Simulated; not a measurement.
Al₆FeCo₅ (P4/mmm)

Level of theory: DFT PBE, scalar-relativistic, plane waves, PAW.

Plane waves to 420 eV, a k mesh through Γ of 10×10×6 on the computed 12-atom cell and Gaussian smearing (0.10 eV); no spin polarisation.

The structure is relaxed at this level of theory with its symmetry kept, and needn't be the ground state of this composition.

```cif
data_structure
_symmetry_space_group_name_H-M 'P 1'
_symmetry_Int_Tables_number 1
_cell_length_a 4.0367
_cell_length_b 4.0367
_cell_length_c 8.5545
_cell_angle_alpha 90.000
_cell_angle_beta 90.000
_cell_angle_gamma 90.000
_cell_volume 139.39
loop_
_atom_site_label
_atom_site_type_symbol
_atom_site_fract_x
_atom_site_fract_y
_atom_site_fract_z
_atom_site_occupancy
Al1 Al 0.50000 0.00000 0.00000 1
Al2 Al 0.50000 0.00000 0.33564 1
Al3 Al 0.50000 0.00000 0.66436 1
Al4 Al 0.00000 0.50000 0.00000 1
Al5 Al 0.00000 0.50000 0.33564 1
Al6 Al 0.00000 0.50000 0.66436 1
Fe1 Fe 0.50000 0.50000 0.50000 1
Co1 Co 0.50000 0.50000 0.16585 1
Co2 Co 0.50000 0.50000 0.83415 1
Co3 Co 0.00000 0.00000 0.16592 1
Co4 Co 0.00000 0.00000 0.50000 1
Co5 Co 0.00000 0.00000 0.83408 1
```

| Item | Value |
| --- | --- |
| Space group | P4/mmm (No. 123) |
| Volume per atom | 11.62 Å³ |
| Formation energy from the elements' standard states (uncorrected) | -0.559 eV/atom |
| Kohn–Sham band gap | none (metal) |
| Density of states at the Fermi level | 2.9 states/eV per cell |
| Orbital (Löwdin) character within 0.5 eV of the Fermi level | Co 3d 57 %, Fe 3d 27 %, Al 3p 11 % |

A magnetic start lost its moments in a first run, so spin was left out; other magnetic orders weren't tried.

The cell was found from a structure generator's guess, not taken from experiment. Löwdin shares on free-atom orbitals overweight diffuse shells.

Wall times with 12 atoms in the input, where recorded: PBE cell relaxation, 43 s; PBE single point (2 runs), 39 to 48 s each. They ran on 4 threads of AMD EPYC 7B13 (Zen 3). Launch command: `dft run input.yaml --threads 4 --pin off --max-ram 8192MiB --backend cpu --events-out ev --progress --plain --runs-dir out`. Each time covers all that its run computed. The hosts were shared, and the program was a development build.
